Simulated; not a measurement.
## ZrO₂: Zr-91 nuclear quadrupole resonance

Cell: a refined structure from the COD whose atoms were relaxed with PBE, the cell held.

Space group P2_1/c (No. 14); a = 5.1420, b = 5.2087, c = 5.3099 Å, β = 99.17°.

| site | Wyckoff | site symmetry | x | y | z |
| --- | --- | --- | --- | --- | --- |
| Zr | 4e | 1 | 0.2768 | 0.0423 | 0.2098 |
| O5 | 4e | 1 | 0.0719 | 0.3389 | 0.3392 |
| O9 | 4e | 1 | 0.4479 | 0.7581 | 0.4795 |

One atom of each set is listed.

All values are calculated (DFT, PBEsol, plane waves and PAW, scalar-relativistic, 420 eV cutoff, Γ-centred 6×6×6 k-points, Fermi–Dirac smearing 0.02 eV), not measured.

Zr-91: I = 5/2, Q = -176.0 mb (year-2017 value). Static lattice, zero field.

Question: Predict the zero-field Zr-91 lines of each site.

Answer: For I = 5/2 and η = 0 the lines are 3|C_Q|/20 and twice that; η pulls their ratio below 2.

```
site  atoms  V_zz (10²¹ V/m²)  C_Q (MHz)     η  line frequencies (MHz)
  Zr      4              5.59      -23.8  0.14              3.64, 7.11
```

Without spin–orbit coupling (the program notes it for Zr) the gradients can shift by some per cent, and by up to a factor of two, as the program warns.

The run behind this (12 atoms in its input) needed 14 s of wall time on 4 threads of Arm Neoverse V2, with a peak memory of 0.88 GiB. Command: `dft run input.yaml --threads 4 --pin off --max-ram 8192MiB --backend cpu --events-out ev --progress --plain --runs-dir out`. The host was shared, and the program was a development build.
